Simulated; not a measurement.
Cu Kα1 powder pattern (kinematic, no thermal factors).
```tsv
2θ (°)	relative intensity
15.45	11
21.78	12
23.14	21
23.27	4
26.82	100
31.00	2
31.19	1
31.99	9
32.08	8
34.81	8
38.37	6
39.12	7
39.28	2
44.41	23
44.55	44
45.14	3
45.36	4
47.29	3
47.57	1
49.98	2
50.66	5
50.72	2
50.85	1
52.64	28
52.89	13
55.26	1
55.83	3
57.87	1
60.10	3
60.76	2
60.93	1
64.61	7
65.06	3
65.35	3
67.10	1
71.26	5
71.47	10
73.92	2
74.24	1
75.53	2
78.19	2
78.45	1
81.87	14
82.18	7
86.29	1
86.40	1
87.95	6
88.16	3
88.57	3
```

The pattern is computed from a structure relaxed with DFT PBE, scalar-relativistic, plane waves, PAW. No spin polarisation. Its elements are Cd, Mg, S.

**Question.** Give the structure.

**Answer.** Mg$_{3}$CdS$_{4}$.
Space group P-4m2 (No. 115). a = 4.077 Å, b = 4.077 Å, c = 11.460 Å, α = 90.00°, β = 90.00°, γ = 90.00°
| atom | site | symmetry | x | y | z |
| --- | --- | --- | --- | --- | --- |
| Mg | 2e | 2mm. | 0.0000 | 0.0000 | 0.7444 |
| Mg | 1c | -4m2 | 0.5000 | 0.5000 | 0.5000 |
| Cd | 1b | -4m2 | 0.5000 | 0.5000 | 0.0000 |
| S | 2g | 2mm. | 0.5000 | 0.0000 | 0.1345 |
| S | 2g | 2mm. | 0.0000 | 0.5000 | 0.3778 |

A pattern alone doesn't exclude other cells with like lines; this is the one computed.

It was reached by relaxing an invented guess, and it needn't be the stable form of this composition.

Wall-clock times with 8 atoms in the input, where recorded: PBE cell relaxation, 26 s; PBE single point, 1.7 min. They ran on one thread of Intel Xeon 6975P-C (Granite Rapids). Each time covers all that its run computed. The hosts were shared, so the times are rough. The program was a development build.
